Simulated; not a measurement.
An input:

```yaml
crystal:
  lattice:
    - [4.611735664, 0.0, 0.0]
    - [-2.305867832, 3.9938802405, 0.0]
    - [0.0, 0.0, 2.7546262443]
  atoms:
    - { symbol: Au, position: [1.0, 1.0, 0.0] }
    - { symbol: Au, position: [0.3333333333, 0.6666666667, 0.5] }
    - { symbol: Au, position: [0.6666666667, 0.3333333333, 0.5] }
hamiltonian:
  xc: lda
  pseudopotentials:
    kind: paw
    paw:
      Au: "pseudopotentials/Au.paw"
basis:
  ecutwfc: 420
  fft_grid_basis: typed
kpoints:
  mp_grid: { grid: [11, 11, 15], shift: [0, 0, 0] }
magnetization:
  spin_polarized: false
scf:
  occupations: { method: fermi_dirac, width: 0.1 }
output:
  write_density: true
  write_potential: true
  elf: true
  volumetric_format: npy
```

Output

```
Warning: the record states the generating functional pbe (its physics header spells it `PBE`), which answers neither for hamiltonian.xc's functional nor for the lda family's — results may be inconsistent (PPs are generated against a specific XC)
Engine: dft, aarch64-unknown-linux-gnu
Pseudopotentials: kind: paw
Pseudopotential: Au, paw, valence charge 19, recommended cutoff 420 eV (normal) 
Functional definition: SPW92
  exchange = slater_x
  correlation = pw_c
Crystal: 3 atoms, lattice volume = 50.737 Å³
Basis set: ecut = 420 eV, 975 PW (Γ)
Bands: 35, of which v1, the nominal top of the filled ones, is band 29 counted from 1 (28 counted from 0)
Symmetry: 24 space group operations
Space group: P6/mmm (ITA 191), of the structure as read, at distance tolerance 3.7e-5 Å
k-points: 128 of 1815
Non-local potential: Au, projectors of the file, l = 0: 3, l = 1: 2, l = 2: 2, l = 3: 1
PAW form: soft (Blöchl's): semilocal exchange-correlation on the pseudo side does not see the compensation charge
PAW frozen core: Au, regenerated for the run's functional, and the local potential with it (the file was generated under x = pbe(κ = 0.804, μ = 0.2195149727645171), c = pbe(β = 0.06672455060314922))
PAW one-centre angular grid: Au, 590 points (default); XC on 64 Gauss nodes
Initial density: superposition of atomic densities (neutral atoms: chi_scale 0, normalization atom), corrected by the library's trained network
Initial wavefunctions: pseudopotential atomic-orbital guess
Functional: x = slater, c = lda
SCF iter   1: F=—  HF=-38594.640229 eV  |F-HF|=—  |Δ(HF+E_count)|=         —  Δρ=8.13e-3  dr2=2.01e-2  ethr=1.77e-3  ⟨swp⟩=5.6  Hψ=15590  notcnv=0  defer=28
SCF iter   2: F=—  HF=-38594.636888 eV  |F-HF|=—  |Δ(HF+E_count)|=   3.34e-3  Δρ=3.98e-3  dr2=3.95e-3  ethr=3.53e-5  ⟨swp⟩=2.2  Hψ=7606  notcnv=0  defer=31
SCF iter   3: F=—  HF=-38594.635521 eV  |F-HF|=—  |Δ(HF+E_count)|=   1.37e-3  Δρ=6.07e-4  dr2=6.69e-5  ethr=6.93e-6  ⟨swp⟩=2.0  Hψ=5770  notcnv=0  defer=31
SCF iter   4: F=—  HF=-38594.635520 eV  |F-HF|=—  |Δ(HF+E_count)|=   7.51e-7  Δρ=8.77e-5  dr2=2.39e-6  ethr=1.17e-7  ⟨swp⟩=2.2  Hψ=7229  notcnv=0  defer=31
SCF iter   5: F=—  HF=-38594.635520 eV  |F-HF|=—  |Δ(HF+E_count)|=   1.20e-7  Δρ=1.87e-5  dr2=2.42e-7  ethr=4.19e-9  ⟨swp⟩=2.0  Hψ=7382  notcnv=0  defer=31
SCF iter   6: F=-38594.635520 eV  HF=-38594.635520 eV  |F-HF|=2.12e-8  |Δ(HF+E_count)|=   3.73e-8  Δρ=7.75e-6  dr2=3.22e-8  ethr=1.75e-10  ⟨swp⟩=5.6  Hψ=11221  notcnv=0
SCF 1 converged in 6 iterations: F = -38594.635520 eV  dr2 = 3.22e-8
SCF converged after 6 iterations
Free energy (F): -38594.635520 eV
Harris-Foulkes:  -38594.635520 eV  (|F-HF|=2.12e-8)
Internal energy: -38594.605739 eV  (E = F + TS)
E sigma→0 (E₀):  -38594.620629 eV
Entropy (-TS):   -0.029781 eV (-9.927 meV/atom)
Fermi energy:    20.433816 eV
--- Per-component energies (eV) ---
  E_band       = -634.114811
  E_kinetic    = 1816.741222
  E_local      = -5122.995484  (includes V_loc(G=0)·N_el)
  E_nonlocal   = 243.923949
  E_hartree    = 2177.737908
  E_xc         = -680.822997
  E_vxc        = -825.938755  (∫ρ·V_xc dr)
  E_paw        = -28270.370882  (= ΣΔE_a)
  E_vpaw       = -1101.332170  (= ΣTr[D̂ρ^β])
  E_aug_tail   = 0.003799  (compensation charges beyond the density's cutoff)
  E_ewald      = -8760.391405
  E_core_change = 1.568153  (= ΣΔE_core)
  E_smearing   = -0.029781  (= −TS)
  E_closure    = -0.000000  (closes the sum)
  Σ components = -38594.635520   (vs F -38594.635520, Δ=0.00e0)
--- Band table (eV; the first three rows and the last of 128) ---
  k-point 0: bands = ["-85.1982", "-85.1777", "-85.0996", "-36.6364", "-36.6364", "-36.4811", "-36.4811", "-36.4215", "-36.3772", "-36.3709", "-36.3709", "-36.3510", "10.4310", "13.4166", "14.7000", "15.2200", "15.3091", "15.3091", "15.4333", "15.4333", "16.1386", "16.1386", "16.9499", "16.9499", "17.0079", "17.0079", "18.6817", "18.6817", "23.3598", "24.2604", "25.7924", "25.7924", "25.8110", "25.8110", "32.0583"]
  k-point 1: bands = ["-85.1978", "-85.1774", "-85.0993", "-36.6356", "-36.6356", "-36.4793", "-36.4793", "-36.4299", "-36.3857", "-36.3713", "-36.3713", "-36.3600", "10.5440", "13.5305", "14.8538", "15.2483", "15.2483", "15.3248", "15.3640", "15.3640", "16.0669", "16.0669", "16.9996", "16.9996", "17.0430", "17.0430", "18.6279", "18.6279", "23.3570", "24.2941", "25.9062", "25.9062", "25.9314", "25.9314", "31.4658"]
  k-point 2: bands = ["-85.1968", "-85.1764", "-85.0983", "-36.6333", "-36.6333", "-36.4739", "-36.4739", "-36.4537", "-36.4095", "-36.3855", "-36.3725", "-36.3725", "10.8721", "13.8533", "15.0497", "15.0497", "15.1758", "15.1758", "15.3049", "15.6417", "15.9699", "15.9699", "16.9595", "16.9595", "17.2344", "17.2344", "18.5008", "18.5008", "23.3552", "24.3975", "26.1681", "26.1681", "26.3196", "26.3196", "30.1092"]
  k-point 127: bands = ["-85.1809", "-85.1788", "-85.0918", "-36.6583", "-36.5989", "-36.5920", "-36.5430", "-36.5244", "-36.5083", "-36.4033", "-36.3911", "-36.3887", "13.3636", "14.0566", "14.3599", "14.6817", "14.8634", "15.0636", "15.3447", "15.8219", "16.4593", "16.4695", "17.0370", "18.4282", "18.6019", "18.9032", "18.9678", "20.7368", "22.2607", "23.1172", "24.2427", "24.2684", "24.9282", "31.4835", "32.3549"]
```

The run behind this (3 atoms in its input) took 6.7 s on 2 threads (processor not recorded). The program was a development build.
